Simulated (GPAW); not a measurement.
Runs of GPAW 26.7.0 on CuS. The structure is cubic, space group F-43m (No. 216). The conventional cell has a = 5.638 Å, b = 5.638 Å, c = 5.638 Å, α = 90.00°, β = 90.00°, γ = 90.00°. Around Cu (site symmetry -43m) lie 4 S at 2.44 Å. Around S (site symmetry -43m) lie 4 Cu at 2.44 Å. Measurements of this composition are mostly on another form, of space group No. 194.

```tsv
level	spin	U	fixed moment (μB)	pressure (GPa)	moment (μB)
PBE+U	collinear, zero start	Cu d U = 5 eV	-	-9.6	0.00
PBE+U	collinear, ferromagnetic start	Cu d U = 5 eV	2.0	(a)	2.00
PBE+U	collinear, ferromagnetic start	Cu d U = 4 eV	4.0	10.7	4.00
r2SCAN+U	collinear, zero start	Cu d U = 4 eV	0.0	-11.8	0.00
```

Alike in all rows: task single point; potentials or basis GPAW PAW data sets (gpaw-data 1.2.1), pw; cell as given; k mesh 6 × 6 × 6; cutoff (eV) 600; smearing gaussian 0.05 eV.

Problem. Fill in the values left out.

Solution. (a) -2.6.

Caveats: with these Cu and Au data sets, volumes or pressures lay over 1.5 % or 2 GPa off other programs in two to four cells of ten; the total moment is fixed, so each spin has its own Fermi level (some runs); a cell with one magnetic atom can't hold antiferromagnetic order, which such compounds often take (some runs); the PAW data sets were made with another functional, which shifts forces and pressure a little (some runs).

Wall times with 2 atoms in the input: PBE+U single point (3 runs), 17 to 26 s each; r2SCAN+U single point, 62 s. They ran on one thread of Arm Neoverse V2. Each time covers all that its run computed. The hosts were shared with other jobs.
